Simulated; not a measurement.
Computed with DFT PBE, scalar-relativistic, plane waves, PAW. Settings: cutoff 420 eV, Γ-centred meshes spaced at most about 0.3 Å⁻¹, and about 0.25 Å⁻¹ or finer for metals (2π included), Gaussian smearing. No spin polarisation.

These are static total energies at zero pressure.

Task: Which of these relaxed structures of Ba₂Yb₂Si is the lowest in energy?
A.

```cif
data_structure
_symmetry_space_group_name_H-M 'I4/mmm'
_symmetry_Int_Tables_number 139
_cell_length_a 4.3957
_cell_length_b 4.3957
_cell_length_c 19.5523
_cell_angle_alpha 90.000
_cell_angle_beta 90.000
_cell_angle_gamma 90.000
_cell_volume 377.80
loop_
_atom_site_label
_atom_site_type_symbol
_atom_site_symmetry_multiplicity
_atom_site_Wyckoff_symbol
_atom_site_fract_x
_atom_site_fract_y
_atom_site_fract_z
_atom_site_occupancy
Ba1 Ba 4 d 0.00000 0.50000 0.25000 1
Yb1 Yb 4 e 0.00000 0.00000 0.42229 1
Si1 Si 2 a 0.00000 0.00000 0.00000 1
```

B.

```cif
data_structure
_symmetry_space_group_name_H-M 'P6/mmm'
_symmetry_Int_Tables_number 191
_cell_length_a 5.8410
_cell_length_b 5.8410
_cell_length_c 9.6093
_cell_angle_alpha 90.000
_cell_angle_beta 90.000
_cell_angle_gamma 120.000
_cell_volume 283.92
loop_
_atom_site_label
_atom_site_type_symbol
_atom_site_symmetry_multiplicity
_atom_site_Wyckoff_symbol
_atom_site_fract_x
_atom_site_fract_y
_atom_site_fract_z
_atom_site_occupancy
Ba1 Ba 2 c 0.33333 0.66667 0.00000 1
Yb1 Yb 2 e 0.00000 0.00000 0.70141 1
Si1 Si 1 a 0.00000 0.00000 0.00000 1
```

C.

```cif
data_structure
_symmetry_space_group_name_H-M 'P-3m1'
_symmetry_Int_Tables_number 164
_cell_length_a 5.4722
_cell_length_b 5.4722
_cell_length_c 8.6194
_cell_angle_alpha 90.000
_cell_angle_beta 90.000
_cell_angle_gamma 120.000
_cell_volume 223.53
loop_
_atom_site_label
_atom_site_type_symbol
_atom_site_symmetry_multiplicity
_atom_site_Wyckoff_symbol
_atom_site_fract_x
_atom_site_fract_y
_atom_site_fract_z
_atom_site_occupancy
Ba1 Ba 2 d 0.33333 0.66667 0.87129 1
Yb1 Yb 2 d 0.33333 0.66667 0.37696 1
Si1 Si 1 a 0.00000 0.00000 0.00000 1
```

D.

```cif
data_structure
_symmetry_space_group_name_H-M 'I4/mmm'
_symmetry_Int_Tables_number 139
_cell_length_a 4.4525
_cell_length_b 4.4525
_cell_length_c 21.2960
_cell_angle_alpha 90.000
_cell_angle_beta 90.000
_cell_angle_gamma 90.000
_cell_volume 422.19
loop_
_atom_site_label
_atom_site_type_symbol
_atom_site_symmetry_multiplicity
_atom_site_Wyckoff_symbol
_atom_site_fract_x
_atom_site_fract_y
_atom_site_fract_z
_atom_site_occupancy
Ba1 Ba 4 e 0.50000 0.50000 0.08178 1
Yb1 Yb 4 d 0.00000 0.50000 0.25000 1
Si1 Si 2 a 0.00000 0.00000 0.00000 1
```

Result: C. The next of these, D, lies 42 meV/atom higher. Forms: C P-3m1; D I4/mmm; B P6/mmm; A I4/mmm. Counting Ba or Yb atoms around Si (for each partner element, those within 1.25 times its shortest distance or 1.15 times the sum of covalent radii, where it is the nearest in units of that sum or under 1.3): C has Si 6; D has Si 8; B has Si 8; A has Si 8. All come from invented guesses. Even the lowest of the cells shown lies +0.20 eV/atom against the elements.

The 4f shell of Yb is treated without a Hubbard U. Cells relaxed within their symmetry can be saddle points. Some types were kept out of the candidates beforehand, so the set may lack a known form.
